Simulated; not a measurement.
Formulas on structure types

Theory: DFT PBEsol, scalar-relativistic, plane waves, PAW. Settings: cutoff 420 eV, Γ-centred meshes no coarser than 0.19 Å⁻¹ for metals and 0.3 Å⁻¹ for insulators (2π included), Gaussian smearing.

Each formula was placed on the sites of the named type and relaxed at zero pressure without lowering the symmetry. No run is spin-polarised. The smearing is 0.1 eV for metals and 0.01 to 0.02 eV otherwise. The zero of energy is the elements' standard structures at the same level; no fitted shifts are applied.

For metals, differences of a few meV/atom aren't resolved.

```csv
formula,started on type,final group,a or a / b (Å),c (Å),V (Å³/atom),E over elements (eV/atom),gap on mesh (eV)
Cr,alpha-gallium,Fmmm,2.74 / 3.94,8.62,11.6,0.50,0.00
Cr,dhcp,P6_3/mmc,2.47,8.69,11.5,0.41,0.00
Cr,indium (bct),I4/mmm,2.33,4.19,11.4,?,0.00
Ru,graphite,P6_3/mmc,4.10,4.69,17.1,?,0.00
Cr,diamond,Fd-3m,5.01,5.01,15.7,?,0.00
Cr,alpha-mercury,R-3m,2.67,5.57,11.5,0.36,0.00
Ru,black phosphorus,Cmce,2.71 / 9.18,4.59,14.3,0.65,0.00
Ru,bcc,Im-3m,3.02,3.02,13.7,0.67,0.00
Cr,simple cubic,Pm-3m,2.31,2.31,12.3,1.07,0.00
Ru,samarium (9R),R-3m,2.69,19.23,13.4,0.04,0.00
Ru,simple hexagonal,P6/mmm,2.63,2.43,14.5,0.91,0.00
Ru,alpha-mercury,Fm-3m,3.77,3.77,13.4,0.12,0.00
```

(1) E over elements (eV/atom) of Cr on the indium (bct) type?

(2) E over elements (eV/atom) of Ru on the graphite type?

(3) E over elements (eV/atom) of Cr on the diamond type?

Results:

(1) 0.28

(2) 1.48

(3) 2.28

Run times: 14 timed runs behind this needed 4.1 s to 4 min of wall time each (median 61 s), on 1 to 4 threads (processor not recorded). The program was a development build.
